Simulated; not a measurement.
In TbN (rock salt type) the Tb atom of the primitive cell, with all its periodic images, is moved by 0.02 Å along x.

```
Tb N
1.0
     0.00000    2.46650    2.46650
     2.46650    0.00000    2.46650
     2.46650    2.46650    0.00000
Tb N
1 1
Direct
  0.99595 0.00405 0.00405
  0.50000 0.50000 0.50000
```

Method: PBE, plane waves, all-electron PAW datasets generated for the crystal, point nucleus in a development build.

Cutoff 300 eV; k-mesh 8×8×8 Γ-centred; Fermi–Dirac smearing of 0.1 eV; no spin polarisation; no spin–orbit coupling.

Question: What force results, and what does it mean for the zone-centre vibration?

Answer: The force on it along the displacement is -0.0384 eV/Å, a force constant of 1.92 eV/Å². The cell stands under a pressure of -4.2 GPa, which shifts the constant from its value at the relaxed volume. With the reduced mass of 12.87 u the zone-centre optical mode lies at 201 cm⁻¹ (6.04 THz) in this finite-step estimate.

| atom | Fx (eV/Å) | Fy (eV/Å) | Fz (eV/Å) |
| --- | --- | --- | --- |
| Tb1 | -0.0384 | 0.0000 | 0.0000 |
| N2 | 0.0384 | 0.0000 | 0.0000 |

The k-mesh is modest, so these values aren't fully converged in k. The open f shell is treated without spin here, so this is a model state and not the ground state.
